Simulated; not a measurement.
**SiC at 15.3 GPa: a phonon run with k mesh 1×1×1**

All numbers below come from DFT PBEsol, scalar-relativistic, plane waves, PAW.

Launched with:
```bash
dft run input.yaml --threads 1 --pin off --max-ram 1228MiB --backend cpu --events-out ev --progress --plain --runs-dir out
```

Input (bare energies are in eV):
```yaml
crystal:
  lattice:
    - [0.0, 1.9829, 1.9829]
    - [1.9829, 0.0, 1.9829]
    - [1.9829, 1.9829, 0.0]
  atoms:
    - { symbol: C, position: [0.0, 0.0, 0.0] }
    - { symbol: Si, position: [0.5, 0.5, 0.5] }
basis:
  ecutwfc: 420
kpoints:
  mp_grid: { grid: [1, 1, 1] }
hamiltonian:
  xc: pbesol
scf:
  occupations: { method: fermi_dirac, width: 0.15 }
  max_iter: 100
output:
  eigenvalues: true
phonons:
  method: dfpt
```

From the output:
```
--- Phonons (Γ-DFPT): 2 representative perturbations + reference, on 1 of 1 k-point (Σ response iterations 11) ---
  k mesh reduced under 8 symmetry operations, with k and −k counted as one. Each operation leaves every solved perturbation unchanged. A smaller set is not used because it would not reduce the number of displacements ...
  ASR residual: 1.752e-5 → 0.000e0 eV/Å²; symmetrization residual: 3.449e-7 eV/Å²
  ASR residual per site (eV/Å²): 1.75e-5 1.71e-6
  Γ frequencies (cm⁻¹): -568.37 -568.37 -568.37 0.00 0.00 0.00
  non-analytic LO–TO correction: not included (Born effective charges unavailable; polar crystals: no LO–TO splitting at Γ)
```

Time: 0.68 s on 1 thread of Intel(R) Xeon(R) Platinum 8375C CPU @ 2.90GHz (Ice Lake), with other jobs on the host, peak memory 0.31 GiB.

Beside the reference run (Cutoff 420 eV, 18×18×18 k-points (Γ-centred), Fermi-Dirac smearing of 0.15 eV. No spin polarisation. Phonons by linear response, acoustic sum rule imposed.), the optical modes at Γ (cm⁻¹, by rank, those that always equal the one before left out, no LO field; i marks imaginary):
| setting | mode 1 |
| --- | --- |
| reference run | 500 |
| k mesh 1×1×1 | 568i |

The cell is the ideal cubic rocksalt prototype; this isn't the usual structure of the compound. In a metal, frequencies and elastic constants depend on the k mesh and the smearing, soft modes and shear constants most.